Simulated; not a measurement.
Computed with DFT PBE, scalar-relativistic, plane waves, PAW. All cells share a 420 eV cutoff and Γ-centred k meshes spaced at most about 0.3 Å⁻¹ (about 0.25 or finer for metals, 2π included). No spin polarisation in the final relaxations.

All energies are static (0 K, no zero-point motion). All come from trial cells, and lower structures may exist.

Question: Which of these relaxed structures of Si3S2 is the lowest in energy?
A.

```
Si S
1.0
    -2.44378    2.44378    3.69931
     2.44378   -2.44378    3.69931
     2.44378    2.44378   -3.69931
Si S
3 2
Cartesian
  0.0000 0.0000 2.5403
  0.0000 0.0000 4.8583
  0.0000 0.0000 0.0000
  0.0000 2.4438 0.0000
  2.4438 0.0000 0.0000
```

B.

```
Si S
1.0
     3.45434    0.00000    0.00000
    -1.72717    2.99154    0.00000
     0.00000    0.00000   10.13124
Si S
3 2
Cartesian
  1.7272 0.9972 4.5257
  0.0000 1.9944 5.6055
  0.0000 0.0000 0.0000
  1.7272 0.9972 8.8413
  0.0000 1.9944 1.2900
```

C.

```
Si S
1.0
    -2.42387    2.42387    3.66474
     2.42387   -2.42387    3.66474
     2.42387    2.42387   -3.66474
Si S
3 2
Direct
  0.66825 0.66825 0.00000
  0.33175 0.33175 0.00000
  0.00000 0.00000 0.00000
  0.75000 0.25000 0.50000
  0.25000 0.75000 0.50000
```

D.

```
Si S
1.0
     1.73123    0.99952    9.11945
    -1.73123    0.99952    9.11945
     0.00000   -1.99905    9.11945
Si S
3 2
Direct
  0.00000 0.00000 0.00000
  0.18668 0.18668 0.18668
  0.81332 0.81332 0.81332
  0.38091 0.38091 0.38091
  0.61909 0.61909 0.61909
```

Answer: D. It has space group R-3m (No. 166); the next, B, with space group P-3m1 (No. 164), lies 20 meV/atom higher. Counting S atoms around Si (those within 1.25 times the shortest such distance or 1.15 times the sum of covalent radii; a plus sign parts nearer from farther groups; the shortest distance is added where it is long for a bond; a slash parts the counts of unlike sites), the lowest has Si 3 from 3.4 Å/6 and the next has Si 3+1 from 3.8 Å/6. The lowest and the next both hold Si–Si nets. Even the lowest lies +0.06 eV/atom against the elements.

The k mesh leaves some 4 meV/atom of noise in the energy of each metallic cell. Weakly bound directions are ill-defined at this level, which has no dispersion term (R-3m, P-3m1), and this can change margins and order among such cells. Cells relaxed within their symmetry can be saddle points. Some types were kept out of the candidates beforehand, so the set may lack a known form.

Run times: 4 of the runs behind this (PBE cell relaxation; inputs of 5 atoms) needed 2.3 to 5.3 min of wall time each, on one thread of AMD EPYC (Zen 3). Launch command: `dft run input.yaml --threads 1 --pin off --max-ram 2560MiB --backend cpu --events-out ev --progress --plain --runs-dir out`. The hosts were shared with other jobs. The program was a development build.
